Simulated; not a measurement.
**ThSb2 (UAs2 type): other levels of theory at one geometry**

An exercise on one series of results from a longer session: the logs are not shown, and one member is left open.

Computed with an electronic-structure code (DFT at several levels, plane waves, PAW, unless a step's input says otherwise).

1 further run of the same task is left out (it didn't finish).

## The starting structure

It takes space group P4/nmm (No. 129, tetragonal). Conventional cell: a = 4.423 Å, b = 4.423 Å, c = 9.150 Å, α = 90.00°, β = 90.00°, γ = 90.00°. Th (site symmetry 4mm) has 9 Sb at 3.23 to 3.36 Å as nearest neighbours. Around Sb (site symmetry 4mm) lie 5 Th at 3.23 to 3.28 Å. Sb (site symmetry -4m2) is surrounded by 4 Sb at 3.13 Å and 4 Th at 3.36 Å.

Structure file:

```
Th Sb
1.0
     4.42316    0.00000    0.00000
     0.00000    4.42316    0.00000
     0.00000    0.00000    9.14975
Th Sb
2 4
Cartesian
  2.2116 0.0000 2.5342
  0.0000 2.2116 6.6156
  2.2116 0.0000 5.8150
  0.0000 2.2116 3.3348
  0.0000 0.0000 0.0000
  2.2116 2.2116 0.0000
```

This cell comes from an earlier session at PBE: 29.835 Å³/atom at 0.00 GPa, on a 6×6×4 mesh, a metal on this mesh.

Levels to run: PBE+SOC; r²SCAN; PBEsol; LDA; HSE06. Hardware: 4 threads of an x86-64 CPU, shared host.

The first run:

input.yaml

```yaml
crystal:
  lattice:
    - [4.4231585231, 0.0, 0.0]
    - [0.0, 4.4231585231, 0.0]
    - [0.0, 0.0, 9.1497529115]
  atoms:
    - { symbol: Th, position: [0.5, 0.0, 0.2769686708] }
    - { symbol: Th, position: [0.0, 0.5, 0.7230313292] }
    - { symbol: Sb, position: [0.5, 0.0, 0.6355334088] }
    - { symbol: Sb, position: [0.0, 0.5, 0.3644665912] }
    - { symbol: Sb, position: [0.0, 0.0, 0.0] }
    - { symbol: Sb, position: [0.5, 0.5, 0.0] }
basis:
  ecutwfc: 420
  ecutrho_ratio: 4
kpoints:
  mp_grid: { grid: [6, 6, 4] }
hamiltonian:
  xc: pbe
scf:
  occupations: { method: gaussian, width: 0.05 }
output:
  forces: true
  stress: true
  eigenvalues: true
  populations: true
  hubbard: { sites: [{ species: Th, l: f }] }
  dos: { projected: true, de: 0.02 }
  write_density: true
  write_potential: true
  elf: true
  volumetric_format: npy
magnetization:
  noncollinear: true
  spin_orbit: true
```

Run with:

```sh
$ dft run input.yaml --threads 4 --pin off --max-ram 6144MiB --backend cpu --events-out ev --progress --plain --runs-dir out
```

Among the steps run: PBE+SOC; r²SCAN; PBEsol; LDA; HSE06.

One table of the session follows, with a row left open; its other results are not shown here.

| level | pressure (GPa) |
| --- | --- |
| PBE | 0.0 |
| LDA | ? |
| PBEsol | -3.1 |
| PBE+SOC | -0.1 |
| r²SCAN | 0.0 |
| HSE06 | -1.3 |

**Question.** Estimate the row for LDA.

The run gave: pressure (GPa): -4.5. In the column «pressure (GPa)» it is the lowest.

The pressure runs from -4.5 GPa (LDA) to 0.0 GPa (r²SCAN); a negative pressure means that level wants a smaller cell, a positive one a larger cell. Total energies of different levels have different zeros and can't be compared.

Caveats from the session: Warnings in the runs' records: filled band counts differ across k points, stress exchange threshold loose, stress scf threshold loose.

Wall time of the runs with 6 atoms in the input: LDA single point, 6.5 s; PBEsol single point, 6.6 s; r2SCAN single point, 15 s; PBE single point, 34 s; PBE single point with spin-orbit coupling, 65 s; HSE06 single point, 3.7 min. They ran on 4 threads of Arm Neoverse V1 (where recorded). The times give a sense of scale, and aren't a controlled comparison. Some machines were shared with other jobs. The program was a development build.
